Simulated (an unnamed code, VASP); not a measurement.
# Ag (Ag strained to the junction's net) in two plane-wave programs

One calculation is typed for both programs; each brings its own data sets. How far apart do they land? The structure shown is the end of the unnamed-code relaxation below.

Calculated with the unnamed code; plane waves, with VASP 6.6.1 beside it; PBE.

## 1. The structure

It takes space group R-3m (No. 166, trigonal). Conventional cell: a = 2.857 Å, b = 2.857 Å, c = 7.333 Å, α = 90.00°, β = 90.00°, γ = 120.00°. Nearest to Ag lie 12 Ag at 2.86 to 2.95 Å.

## 2. The unnamed code: relaxation, PBE

The unnamed code runs on its default PAW (the set named soft_2) files.

This run makes the geometry at which the two programs are then compared.

input.yaml

```yaml
crystal:
  lattice:
    - [2.857, 0.0, 0.0]
    - [-1.4285, 2.4742345786, 0.0]
    - [0.0, 0.0, 7.3208839108]
  atoms:
    - { symbol: Ag, position: [0.0, 0.0, 0.0] }
    - { symbol: Ag, position: [0.3333333333, 0.6666666667, 0.3333333333] }
    - { symbol: Ag, position: [0.6666666667, 0.3333333333, 0.6666666667] }
kpoints:
  mp_grid: { grid: [18, 18, 4] }
scf:
  occupations: { method: fermi_dirac, width: 0.1 }
  max_iter: 150
hamiltonian:
  xc: pbe
relax:
  f_tol: 0.01
  max_steps: 40
  cell: { fix: [a, b, angles] }
```

On the command line:

```
$ dft run input.yaml --threads 4 --pin off --max-ram 10240MiB --backend cpu --events-out ev --progress --plain --runs-dir out
```

Numbers of over 12 decimals in the logs are rounded to 6 here.

Log:

```text
Engine: dft, x86_64-unknown-linux-gnu
Pseudopotentials: kind: paw
Pseudopotential: Ag, paw, valence charge 19, recommended cutoff 420 eV (normal), Ag.paw
Functional definition: PBE
  parameter kappa = 0.804
  parameter beta = 0.066725
  exchange = pbe_x(kappa = kappa, mu = beta*pi^2/3)
  correlation = pbe_c(beta = beta)
Crystal: 3 atoms, lattice volume = 51.751 Å³
Basis set: ecut = 420 eV, 1009 PW (Γ), exchange–correlation on 40×40×100 points (8 copies of the dense FFT grid, shifted against one another)
Bands: 35, of which v1, the nominal top of the filled ones, is band 29 counted from 1 (28 counted from 0)
Symmetry: 36 space group operations
Space group: R-3m (ITA 166), of the structure as read, at distance tolerance 3.7e-5 Å
k-points: 138 of 1296
Non-local potential: Ag, projectors of the file, l = 0: 3, l = 1: 2, l = 2: 2, l = 3: 1
PAW form: soft (Blöchl's): semilocal exchange-correlation on the pseudo side does not see the compensation charge
PAW one-centre angular grid: Ag, 590 points (default); XC on 64 Gauss nodes
Initial density: superposition of atomic densities (neutral atoms: chi_scale 0, normalization atom), corrected by the library's trained network
Initial wavefunctions: pseudopotential atomic-orbital guess
Functional: x = pbe(κ = 0.804, μ = 0.219515), c = pbe(β = 0.066725)
SCF iter   1: F=—  HF=-22771.628230 eV  |F-HF|=—  |Δ(HF+E_count)|=         —  Δρ=8.22e-4  dr2=5.57e-5  ethr=1.77e-3  ⟨swp⟩=5.5  Hψ=16297  notcnv=0  defer=41
preconditioner: auto → Kerker (q_TF=auto, 2.773 Å⁻¹)  [metal: Δε(μ)=0.050 eV  Ē_g=11.652 eV  σ=0.100 eV  W_gap=0.13  n_scr=24 (ndim 8)  ℏωp=29.7 eV  f_vac=0.000  D(μ)=0.91/eV (n_scr^D=4)]
SCF iter   2: F=—  HF=-22771.629336 eV  |F-HF|=—  |Δ(HF+E_count)|=   1.11e-3  Δρ=4.68e-4  dr2=2.21e-5  ethr=9.78e-8  ⟨swp⟩=3.0  Hψ=12085  notcnv=0  defer=50
SCF iter   3: F=—  HF=-22771.629457 eV  |F-HF|=—  |Δ(HF+E_count)|=   1.20e-4  Δρ=5.35e-5  dr2=9.84e-7  ethr=3.88e-8  ⟨swp⟩=2.0  Hψ=6978  notcnv=0  defer=50
SCF iter   4: F=—  HF=-22771.629457 eV  |F-HF|=—  |Δ(HF+E_count)|=   2.44e-7  Δρ=2.36e-5  dr2=1.43e-7  ethr=1.73e-9  ⟨swp⟩=2.0  Hψ=7045  notcnv=0  defer=50
iter 5 did not close the SCF: its close was put off for the readings that it lacked (scf_convergence_deferred on its scf_iter line)
SCF iter   5: F=-22771.629457 eV  HF=-22771.629457 eV  |F-HF|=3.22e-9  |Δ(HF+E_count)|=   1.56e-7  Δρ=4.88e-6  dr2=1.24e-8  ethr=2.51e-10  ⟨swp⟩=2.2  Hψ=7006  notcnv=0  defer=50
SCF iter   6: F=-22771.629457 eV  HF=-22771.629457 eV  |F-HF|=2.73e-10  |Δ(HF+E_count)|=   1.26e-9  Δρ=9.73e-7  dr2=2.19e-10  ethr=2.18e-11  ⟨swp⟩=1.6  Hψ=14046  notcnv=0
SCF 1 converged in 6 iterations: F = -22771.629457 eV  dr2 = 2.19e-10
  greatest PAW one-centre occupation: 1.000 electrons in one spin orbital (limit 2), on the Ag atom at site 2 (counted from 0), in its partial waves of l = 0
relax step   1: F+E_penalty+E_count = -22771.62945695 eV  Δ(F+E_penalty+E_count) = +0.000e0 eV  max|allowed force component| = 3.002e-27 eV/Å  Δτ_max = 0.0000 Å  P = +3.714 GPa  Ω = 51.751 Å³  fix = [a, b, alpha, beta, gamma]  reactions: a +5.443, b +5.443 GPa  (6 SCF iters, dr2 threshold 1.00e-7 eV, accepted)
[...]
relax step   2: F+E_penalty+E_count = -22771.62946012 eV  Δ(F+E_penalty+E_count) = -3.169e-6 eV  max|allowed force component| = 2.214e-27 eV/Å  Δτ_max = 0.0000 Å  P = +3.483 GPa  Ω = 51.873 Å³  energy of the carried Pulay correction = -5.137e-5 eV  fix = [a, b, alpha, beta, gamma]  reactions: a +5.280, b +5.280 GPa  (4 SCF iters, dr2 threshold 1.62e-7 eV, accepted)
[...]
relax step   3: F+E_penalty+E_count = -22771.62948872 eV  Δ(F+E_penalty+E_count) = -2.861e-5 eV  max|allowed force component| = 1.172e-26 eV/Å  Δτ_max = 0.0000 Å  P = +3.553 GPa  Ω = 51.836 Å³  energy of the carried Pulay correction = -3.579e-5 eV  fix = [a, b, alpha, beta, gamma]  reactions: a +5.329, b +5.329 GPa  (4 SCF iters, dr2 threshold 3.08e-8 eV, accepted)
[...]
relax step   4: F+E_penalty+E_count = -22771.62952457 eV  Δ(F+E_penalty+E_count) = -3.584e-5 eV  max|allowed force component| = 7.671e-28 eV/Å  Δτ_max = 0.0000 Å  P = +3.552 GPa  Ω = 51.836 Å³  fix = [a, b, alpha, beta, gamma]  reactions: a +5.329, b +5.329 GPa  stress off target by 1.86e-3 GPa on what of the cell is left free  SCF on the basis re-selected at this cell (its energy is not comparable with the rows above)  (4 SCF iters)
basis re-selected at this cell: Δ(F+E_penalty+E_count) = -3.584e-5 eV, ΔP = -0.001 GPa vs the last step (what re-selecting the basis moved, of the pressure what is left beyond the Pulay correction that the steps carried, after the strain that the cell walked since its last selection, with what the two solves' SCF thresholds leave and, on support functions, any second-order correction that the steps lacked; it is no m [...]
SCF converged after 4 iterations
Free energy (F): -22771.629525 eV
Harris-Foulkes:  -22771.629525 eV  (|F-HF|=2.55e-11)
Internal energy: -22771.599590 eV  (E = F + TS)
E sigma→0 (E₀):  -22771.614557 eV
Entropy (-TS):   -0.029934 eV (-9.978 meV/atom)
Fermi energy:    17.088967 eV
--- Per-component energies (eV) ---
  E_band       = -717.136456
  E_kinetic    = 1582.297032
  E_local      = -6648.736843  (includes V_loc(G=0)·N_el)
  E_nonlocal   = 239.747273
  E_hartree    = 3024.437375
  E_xc         = -554.981542
  E_vxc        = -705.224233  (∫ρ·V_xc dr)
  E_paw        = -11705.776016  (= ΣΔE_a)
  E_vpaw       = -1234.095832  (= ΣTr[D̂ρ^β])
  E_aug_tail   = 0.000962  (compensation charges beyond the density's cutoff)
  E_ewald      = -8708.587831
  E_smearing   = -0.029934  (= −TS)
  E_closure    = -0.000000  (closes the sum)
  Σ components = -22771.629525   (vs F -22771.629525, Δ=0.00e0)
--- Forces (eV/Å), atoms counted from 1 ---
  atom   1  Ag    -0.00000000    -0.00000000     0.00000000
  atom   2  Ag    -0.00000000    -0.00000000     0.00000000
  atom   3  Ag     0.00000000    -0.00000000     0.00000000
  max |Σ_I F_I| component: 1.15e-27 eV/Å
--- Stress (GPa, compression-positive) ---
        5.328860      -0.000000       0.000000
       -0.000000       5.328860      -0.000000
        0.000000      -0.000000      -0.001856
  P = ⅓ Tr σ = 3.5520 GPa (35.520 kbar)
--- Relaxed structure (3 steps of the walk, 3 accepted, 1 SCFs on fresh bases) ---
  F+E_penalty+E_count = -22771.62952457 eV   max|allowed force component| = 7.671e-28 eV/Å   (the final SCF, on the basis selected at the relaxed cell)
  cell:  # Å, volume = 51.8360 Å³
    - [2.857000, 0, 0]
    - [-1.428500, 2.474235, 0]
    - [0, 0, 7.332985]
  atoms:
    - { symbol: Ag, position: [0, 0, 0] }
    - { symbol: Ag, position: [0.333333, 0.666667, 0.333333] }
    - { symbol: Ag, position: [0.666667, 0.333333, 0.666667] }
```

Run time: 6.6 s. Hardware: 4 threads of Intel Xeon Platinum 8375C at 2.90GHz (Ice Lake), shared host; peak memory 0.54 GiB.

## 3. VASP: single point, PBE

The same cell, functional, mesh and smearing now go to VASP, with its own data sets.

Lines of VASP's logs that name or quote its potential files are left out.

INCAR

```
SYSTEM = Ag
ALGO = Normal
EDIFF = 1E-6
ENCUT = 520
GGA = PE
ISIF = 2
ISMEAR = -1
LASPH = .True.
LCHARG = .False.
LREAL = .False.
LWAVE = .False.
NBANDS = 24
NELM = 60
PREC = Accurate
SIGMA = 0.1
```

POSCAR

```
Ag
1.0
    2.8570000000      0.0000000000      0.0000000000
   -1.4285000000      2.4742345786      0.0000000000
    0.0000000000      0.0000000000      7.3329847982
Ag
3
Direct
    0.0000000000      0.0000000000      0.0000000000
    0.3333333333      0.6666666667      0.3333333333
    0.6666666667      0.3333333333      0.6666666667
```

KPOINTS

```
k-points
0
Gamma
  18 18 4
  0 0 0
```

PAW data sets: Ag (PBE family, release 64).

On the command line:

```
$ mpirun -np 1 vasp_std > vasp.out
```

Log:

```text
[banner, memory and clock lines left out]
POSCAR found type information on POSCAR Ag
 POSCAR found :  1 types and       3 ions
 LDA part: xc-table for (Slater+PW92), standard interpolation
 POSCAR, INCAR and KPOINTS ok, starting setup
 FFT: planning ... GRIDC
 FFT: planning ... GRID_SOFT
 FFT: planning ... GRID
 WAVECAR not read
 entering main loop
N       E                     dE             d eps       ncg     rms          rms(c)
DAV:   1     0.209816777019E+03    0.20982E+03   -0.16595E+04  6632   0.133E+03
DAV:   2    -0.536094357894E+01   -0.21518E+03   -0.20028E+03  7000   0.309E+02
DAV:   3    -0.886489907800E+01   -0.35040E+01   -0.34926E+01  7816   0.459E+01
DAV:   4    -0.887778570594E+01   -0.12887E-01   -0.12886E-01  7392   0.270E+00
DAV:   5    -0.887791764509E+01   -0.13194E-03   -0.13194E-03  7920   0.297E-01    0.880E+00
DAV:   6    -0.815416063690E+01    0.72376E+00   -0.20230E+00  7024   0.131E+01    0.573E+00
DAV:   7    -0.813070360606E+01    0.23457E-01   -0.27926E-02  7480   0.132E+00    0.315E+00
DAV:   8    -0.812282430001E+01    0.78793E-02   -0.19489E-03  7336   0.308E-01    0.148E-01
DAV:   9    -0.812283742656E+01   -0.13127E-04   -0.25861E-05  7872   0.355E-02    0.279E-02
DAV:  10    -0.812286025334E+01   -0.22827E-04   -0.13112E-05  7568   0.310E-02    0.856E-03
DAV:  11    -0.812285909588E+01    0.11575E-05   -0.97610E-08  4768   0.223E-03    0.613E-04
DAV:  12    -0.812285894781E+01    0.14807E-06   -0.25518E-08  4080   0.122E-03
   1 F= -.81228589E+01 E0= -.81079174E+01  d E =-.298831E-01
```

From OUTCAR (step 3):

```text
 ion  position               nearest neighbor table
   1  0.000  0.000  0.000-   2 2.95   3 2.95   2 2.95   3 2.95   3 2.95   2 2.95
   2  0.333  0.667  0.333-   1 2.95   1 2.95   1 2.95   3 2.95   3 2.95   3 2.95
   3  0.667  0.333  0.667-   1 2.95   1 2.95   1 2.95   2 2.95   2 2.95   2 2.95

   3 primitive cells build up your supercell.

   3 primitive cells build up your supercell.

----------------------------------------------------------------------------------------

  volume of cell :      17.2787

  direct lattice vectors                    reciprocal lattice vectors
     1.428500000 -0.824744859  2.444328266     0.350017501 -0.202082698  0.136370118
    -0.000000000  1.649489719  2.444328266    -0.000000000  0.404165397  0.136370118
    -1.428500000 -0.824744860  2.444328267    -0.350017501 -0.202082698  0.136370118

 Following reciprocal coordinates:
            Coordinates               Weight
  0.000000  0.000000  0.000000      1.000000
  0.055556  0.000000  0.000000      6.000000
  0.111111  0.000000  0.000000      6.000000
  0.166667 -0.000000  0.000000      6.000000
  0.222222  0.000000  0.000000      6.000000
  0.277778  0.000000  0.000000      6.000000
  0.333333  0.000000  0.000000      6.000000
  0.388889 -0.000000  0.000000      6.000000
  0.444444  0.000000  0.000000      6.000000
  0.500000 -0.000000  0.000000      3.000000
  0.055556  0.055556  0.000000      6.000000
  0.111111  0.055556  0.000000     12.000000
  0.166667  0.055556  0.000000     12.000000
  0.222222  0.055556  0.000000     12.000000
[...]
8       3.8998      2.00000
      9       3.9967      2.00000
     10       4.1589      2.00000
     11       4.7669      2.00000
     12       4.9496      2.00000
     13       5.0650      2.00000
     14       5.1212      2.00000
     15       5.2558      2.00000
     16       6.0052      2.00000
     17       8.5629      0.10017
     18       9.1522      0.00029
     19      14.0821      0.00000
     20      17.0557      0.00000
     21      17.2080      0.00000
     22      17.8481      0.00000
     23      18.4269      0.00000
     24      19.7480      0.00000

 k-point    17 :       0.3889    0.0556    0.0000
  band No.  band energies     occupation
      1       1.9985      2.00000
      2       2.1317      2.00000
      3       2.2891      2.00000
      4       2.4061      2.00000
      5       3.0644      2.00000
      6       3.3036      2.00000
      7       3.8808      2.00000
      8       4.0415      2.00000
      9       4.0698      2.00000
     10       4.0944      2.00000
     11       5.1052      2.00000
     12       5.1833      2.00000
     13       5.1976      2.00000
     14       5.2493      2.00000
     15       5.4108      2.00000
     16       7.0939      1.99998
     17       9.3525      0.00004
     18       9.9686      0.00000
     19      12.5543      0.00000
     20      15.2931      0.00000
     21      15.9711      0.00000
     22      18.1063      0.00000
     23      19.2093      0.00000
     24      19.4513      0.00000

 k-point    18 :       0.4444    0.0556    0.0000
  band No.  band energies     occupation
      1       1.9271      2.00000
      2       2.0647      2.00000
      3       2.2804      2.00000
      4       2.3165      2.00000
      5       3.1011      2.00000
      6       3.1838      2.00000
      7       3.9496      2.00000
      8       4.0013      2.00000
      9       4.1323      2.00000
     10       4.1676      2.00000
     11       5.1701      2.00000
     12       5.3294      2.00000
     13       5.3438      2.00000
     14       5.3574      2.00000
     15       5.4660      2.00000
     16       8.3980      0.43045
     17       9.6874      0.00000
     18       9.9587      0.00000
     19      12.4525      0.00000
     20      13.6937      0.00000
     21      15.0458      0.00000
     22      18.3853      0.00000
     23      18.9242      0.00000
     24      20.5863      0.00000

 k-point    19 :       0.1111    0.1111    0.0000
  band No.  band energies     occupation
      1       1.5555      2.00000
      2       2.5733      2.00000
      3       2.5733      2.00000
      4       3.2970      2.00000
      5       3.3184      2.00000
      6       3.3184      2.00000
      7       3.3755      2.00000
      8       3.3755      2.00000
      9       3.5709      2.00000
     10       3.8925      2.00000
     11       4.1945      2.00000
     12       4.1945      2.00000
     13       4.2579      2.00000
     14       4.6379      2.00000
     15       4.8556      2.00000
     16       4.8556      2.00000
     17       6.7163      2.00000
     18       6.7163      2.00000
     19      16.0803      0.00000
     20      16.0803      0.00000
     21      21.1909      0.00000
     22      21.1909      0.00000
     23      23.6441      0.00000
     24      23.7278      0.00000

 [... further k-points ...]

------------------------ aborting loop because EDIFF is reached ----------------------------------------

  FORCE on cell =-STRESS in cart. coord.  units (eV):
  Direction    XX          YY          ZZ          XY          YZ          ZX
  --------------------------------------------------------------------------------------
  augment   276.00485   276.00486   276.74759     0.00001    -0.00000     0.00000
  -------------------------------------------------------------------------------------
  Total        1.6712929      1.6712929     -0.0408630      0.0000000     -0.0000000      0.0000000
  in kB       51.6572459     51.6572459     -1.2630165      0.0000000     -0.0000000      0.0000000
  external PRESSURE =      34.0171584 kB  Pullay stress =       0.0000000 kB

 VOLUME and BASIS-vectors are now :
 -----------------------------------------------------------------------------
  energy-cutoff  :      520.00
  volume of cell :       51.84
      direct lattice vectors                 reciprocal lattice vectors
     2.857000000  0.000000000  0.000000000     0.350017501  0.202082698  0.000000000
    -1.428500000  2.474234579  0.000000000     0.000000000  0.404165397  0.000000000
     0.000000000  0.000000000  7.332984798     0.000000000  0.000000000  0.136370118

 POSITION                                       TOTAL-FORCE (eV/Angst)
 -----------------------------------------------------------------------------------
      0.00000      0.00000      0.00000         0.000000      0.000000      0.000000
     -0.00000      1.64949      2.44433        -0.000000      0.000000      0.000000
      1.42850      0.82474      4.88866        -0.000000     -0.000000     -0.000000
 -----------------------------------------------------------------------------------
    total drift:                               -0.000000      0.000000      0.000000

  FREE ENERGIE OF THE ION-ELECTRON SYSTEM (eV)
  ---------------------------------------------------
  free  energy   TOTEN  =        -8.1228589478 eV

  energy  without entropy=       -8.0929758226  energy(sigma->0) =       -8.10791739

[... 5 further parts left out ...]
```

The run ends at a pressure of 3.40 GPa.

## 4. Comparison

Known differences besides the potentials themselves: the data sets hold 57 valence electrons in the unnamed code (on its default PAW (the set named soft_2) files) and 33 in VASP; the cutoff is 420 eV in the unnamed code and 520 eV in VASP; the unnamed code's pressure holds a Pulay correction, VASP's none. Total energies have different zeros and are not compared.

Both answers:

| quantity | unnamed code | VASP | difference |
| --- | --- | --- | --- |
| pressure (GPa) | 3.55 | 3.40 | +0.15 |

## 5. What came out

```json
{
 "difference in pressure (single point, PBE)": "0.15 GPa"
}
```

In words: The difference in pressure is 0.15 GPa (single point, PBE), within the 1 GPa picked in this series as the mark of a large difference. The data sets hold unlike numbers of valence electrons (57 in the unnamed code and 33 in VASP), so part of the differences may come from the potentials. 1 further pair of this series is not shown here. How closely two codes agree says nothing of how well the functional describes the real material.

[Lines on the potential files, build, host, timing and source positions are cut from VASP's logs without a mark.]

[Logs are printed without paths, hosts, clocks, repeated set-up lines and the standing remarks that a program may print on its own settings, such as how far it seeks lower states.]

[Hosts, paths, dates, database ids (printed as entryN), source tags and the programs' standing remarks are cut or masked in the printed files.]

[VASP runs that did not converge can be left out without a line of their own.]
